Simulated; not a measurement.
All numbers below come from an electronic-structure code, DFT PBE, scalar-relativistic, plane waves, PAW. All cells share a 420 eV cutoff and Γ-centred k meshes spaced about 0.3 Å⁻¹ or finer (0.25 for metals, 2π included). No spin polarisation in the final relaxations.

All energies are static (0 K, no zero-point motion). All come from trial cells, and lower structures may exist.

Problem. Which of these relaxed structures of ScGa2N3 is the lowest in energy?
A.

```
Sc Ga N
1.0
     3.29527    0.00000    0.00000
    -1.64764    2.85379    0.00000
     0.00000    0.00000    8.11281
Sc Ga N
1 2 3
Cartesian
  0.0000 0.0000 8.0997
  1.6476 0.9513 5.3678
  0.0000 1.9025 2.7614
  1.6476 0.9513 7.3380
  0.0000 0.0000 2.1197
  0.0000 1.9025 4.7365
```

B.

```
Sc Ga N
1.0
     5.00254   -2.88713    0.00000
     5.00254    2.88713    0.00000
     0.00000    0.00000    5.24379
Sc Ga N
2 4 6
Cartesian
  5.0025 1.8757 0.0317
  5.0025 -1.8757 2.6536
  6.7019 0.9593 2.6106
  3.3032 -0.9593 5.2325
  3.3032 0.9593 2.6106
  6.7019 -0.9593 5.2325
  6.7629 0.8969 0.6386
  3.2422 0.8969 0.6386
  5.0025 -1.8482 0.5229
  3.2422 -0.8969 3.2605
  6.7629 -0.8969 3.2605
  5.0025 1.8482 3.1448
```

C.

```
Sc Ga N
1.0
    -1.53516    2.23178    4.54977
     1.53516   -2.23178    4.54977
     1.53516    2.23178   -4.54977
Sc Ga N
1 2 3
Direct
  0.00000 0.00000 0.00000
  0.66858 0.66858 0.00000
  0.33142 0.33142 0.00000
  0.82521 0.32521 0.50000
  0.17479 0.67479 0.50000
  0.50000 0.00000 0.50000
```

Solution. B. It has Sc and Ga ordered on wurtzite sites, space group Cmc2_1 (No. 36); the next, A, with Sc and Ga ordered on zinc blende sites, space group P3m1 (No. 156), lies 42 meV/atom higher. Counting N atoms around Ga and Sc (those within 1.25 times the shortest such distance or 1.15 times the sum of covalent radii, 1.27 where that leaves under three), the lowest and the next both have Sc 4, Ga 4.

With atoms moved at random, Cmc2_1 and P3m1 came back. Without a clear test, and held by symmetry: Immm. Some structure types and database cells were kept out of the candidates from the start, so a known form may be missing.

Cost: 6 of the runs behind this (PBE cell relaxation; inputs of 6 to 12 atoms) took 13 s to 4.7 min of wall time each (median 72 s), on one thread of AMD EPYC 7R43 (Zen 3). Launch command: `dft run input.yaml --threads 1 --pin off --max-ram 2560MiB --backend cpu --events-out ev --progress --plain --runs-dir out`. The hosts were shared, so the times are rough. The program was a development build.
